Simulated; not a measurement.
Level: LDA, spin-orbit coupling; 420 eV; 3×6×5 Γ-centred mesh; gaussian occupations (width 0.0799 eV); the program, fixed geometry.

Computed maps in the lattice plane spanned by a (left to right, 10.29 Å, 26 points from zero) and c (bottom to top, 4.22 Å, 13 points from zero), 90° apart, at height 0.250 along b. The fields are smooth PAW ones with compensation charges, not the true ones near nuclei.

Valence density. Digits on a logarithmic scale: 0 up to 0.03 e/Å³, each further digit a factor of 1.6, 9 from 1.3 e/Å³ up:
```
35798667878752122221223332
23455446888642112222234432
22233335676532122222456543
21122223455432234434578764
21122212333323467655788874
32233221223224699976885885
33344321222234899997885885
34566532233235899997788875
46899743444334899996677764
47999965666544699985455543
48999977888643578764333333
48999978878753345543222223
47999868808853233332122223
```

The cell is PdS. Which atoms lie within 0.2 Å of this plane, and where (fractions of a and c)?

S at (0.85, 0.50), S at (0.35, 1.00), Pd at (0.12, 0.13), Pd at (0.62, 0.37). The whole cell:
```
CELL_PARAMETERS angstrom
10.28974 0.00000 0.00000
0.00000 3.57947 0.00000
0.00000 0.00000 4.22055
ATOMIC_POSITIONS crystal
S 0.84950 0.25000 0.50230
S 0.65050 0.75000 0.00230
S 0.34950 0.25000 0.99770
S 0.15050 0.75000 0.49770
Pd 0.12210 0.25000 0.12770
Pd 0.37790 0.75000 0.62770
Pd 0.62210 0.25000 0.37230
Pd 0.87790 0.75000 0.87230
```

The state carries no moments; the state need not be the lowest.

Origin: a known structure type with other elements, at an estimated volume, so it need not be a known compound.

Timing: the run behind this (8 atoms in its input) took 84 s of wall time on 4 threads (processor not recorded). The program was a development build.
